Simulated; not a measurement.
Theory: DFT PBE, scalar-relativistic, plane waves, PAW. Cutoff 420 eV, Γ-centred meshes of about 0.25 Å⁻¹ or finer for metals and 0.3 Å⁻¹ for insulators (2π included), Gaussian smearing. No spin polarisation.

All energies are static (0 K, no zero-point motion).

Two forms of As₃Se were relaxed alike.

A.

```xyz
8
Lattice="5.7610 0.0000 0.0000 0.0000 3.8268 0.0000 -0.7053 0.0000 8.4515" Properties=species:S:1:pos:R:3 pbc="T T T"
As    2.9634    0.9567    0.8450
As    2.0923    2.8701    7.6065
As    4.6883    0.9567    5.6121
As    0.3674    2.8701    2.8394
As    5.4931    0.9567    0.9628
As   -0.4373    2.8701    7.4886
Se    1.1272    0.9567    4.7699
Se    3.9285    2.8701    3.6815
```

B.

```xyz
4
Lattice="3.7995 0.0000 0.0000 0.0000 5.5500 0.0000 0.0000 0.0000 4.1519" Properties=species:S:1:pos:R:3 pbc="T T T"
As    1.8998    2.7750    2.5870
As    0.0000    2.7750    0.9194
As    1.8998    0.0000    2.7799
Se    0.0000    0.0000    0.6889
```

Task: Which would you expect to be lower, and how large is the difference?

Result: A is lower, by 54 meV/atom. A has space group P2_1/m (No. 11), 23.3 Å³/atom and no gap on its mesh; B has space group Pmm2 (No. 25), 21.9 Å³/atom and no gap. Counting As atoms around Se (those within 1.25 times the shortest such distance or 1.15 times the sum of covalent radii; a plus sign parts nearer from farther groups), A has Se 1+2 and B has Se 6. A and B both hold As–As chains. The lower one is the more open, so pressure narrows the difference. Even the lower one lies +0.04 eV/atom against the reference forms of the elements (uncorrected), so neither is stable at this level. In A, around As on its first site lie 3 As at 2.53–2.56 Å; around As on its second site lie 1 Se at 2.36 Å, 2 As at 2.75 Å and 2 Se at 2.82 Å; Se has 1 As at 2.36 Å and 2 As at 2.82 Å; 1 more site not described. In B, As on its first site has 2 As at 2.53 Å, 2 As at 2.78 Å and 2 As at 3.13 Å; around As on its second site lie 2 As at 2.53 Å, 2 Se at 2.78 Å and 2 As at 3.13 Å; around Se lie 6 As at 2.78–2.83 Å; 1 more site not described. Both come from trial cells of a structure search.

In Pmm2 an odd number of electrons in the primitive cell allows no gap without spin; a larger cell or a magnetic state could open one. Cells relaxed within their symmetry can be saddle points.

Of two of the runs behind this (PBE cell relaxation; inputs of 4 to 8 atoms), the shorter took 4 min of wall time and the longer 8.9 min, on 1 to 4 threads of AMD EPYC 7571. Launch command of the longer: `dft run input.yaml --threads 1 --pin off --max-ram 2560MiB --backend cpu --events-out ev --progress --plain --runs-dir out`. The hosts were shared, so the times are rough. The program was a development build.
